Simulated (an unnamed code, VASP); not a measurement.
## MgH2: VASP beside the unnamed code

INCAR

```
ALGO = Normal
EDIFF = 1E-6
EDIFFG = -0.01
ENCUT = 600
GGA = PE
IBRION = 2
ISIF = 3
ISMEAR = 0
LASPH = T
LCHARG = F
LREAL = F
LWAVE = F
NELM = 60
NSW = 100
PREC = Accurate
SIGMA = 0.02
```

File KPOINTS:

```
k-points
0
Gamma
  8 8 8
```

File POSCAR:

```
MgH2
1.0
   -1.9056733047      1.9056733047      4.7223765543
    1.9056733047     -1.9056733047      4.7223765543
    1.9056733047      1.9056733047     -4.7223765543
Mg H
2 4
Direct
    0.2500000000      0.7500000000      0.5000000000
    0.5000000000      0.5000000000      0.0000000000
    0.4603442754      0.9603442754      0.5000000000
    0.7103442754      0.7103442754      0.0000000000
    0.0396557246      0.5396557246      0.5000000000
    0.2896557246      0.2896557246      0.0000000000
```

Input for the unnamed code:

```yaml
crystal:
  lattice:
    - [-1.9056733047, 1.9056733047, 4.7223765543]
    - [1.9056733047, -1.9056733047, 4.7223765543]
    - [1.9056733047, 1.9056733047, -4.7223765543]
  atoms:
    - { symbol: Mg, position: [0.25, 0.75, 0.5] }
    - { symbol: Mg, position: [0.5, 0.5, 0.0] }
    - { symbol: H, position: [0.4603442754, 0.9603442754, 0.5] }
    - { symbol: H, position: [0.7103442754, 0.7103442754, 0.0] }
    - { symbol: H, position: [0.0396557246, 0.5396557246, 0.5] }
    - { symbol: H, position: [0.2896557246, 0.2896557246, 0.0] }
basis:
  ecutwfc: 420
kpoints:
  mp_grid: { grid: [8, 8, 8] }
hamiltonian:
  xc: pbe
scf:
  occupations: { method: gaussian, width: 0.02 }
output:
  forces: true
  stress: true
  eigenvalues: true
relax:
  adjacent_minimum: "off"
  f_tol: 0.01
  max_steps: 80
  cell: { stress_tol: 0.05 }
```

Change from the starting cell: the structure that the rattled cubic Laves (C15) type (Fd-3m, No. 227) fell into.

Alike in both runs: task relaxation of cell and atoms; functional PBE; k mesh 8 × 8 × 8; occupations gaussian, width 0.02 eV; no spin polarisation.

```csv
,VASP,unnamed code
version,VASP 6.6.1,unnamed code
potentials or method,"VASP PAW PBE potentials, release 64 (Mg, H)","scalar-relativistic, plane waves, PAW"
plane-wave cutoff (eV),600,420
valence electrons in the cell,8,24
```

```csv
,VASP,unnamed code,unnamed code less VASP
"gap on the k mesh at the Fermi level, each at its own relaxed structure (eV)",3.52,3.52,+0.006
relaxed volume (Å³/atom),11.42,11.44,+0.024
relaxed cell length with the largest relative difference (Å),5.435,5.440,+0.0054
```

The two sets of potentials don't hold the same shells in valence.

A k mesh can miss the band edges.

How long it took:

- unnamed code: 4.9 s of wall time on 1 thread of an Intel Xeon 6975P-C (Granite Rapids), started by `dft run input.yaml --threads 1 --pin off --max-ram 2560MiB --backend cpu --events-out ev --progress --plain --runs-dir out`.

Each run was timed once on a shared host, so it is rough. The unnamed code's time covers its whole relaxation, of 3 steps. The unnamed code was a development build. These times show the scale of the cost.
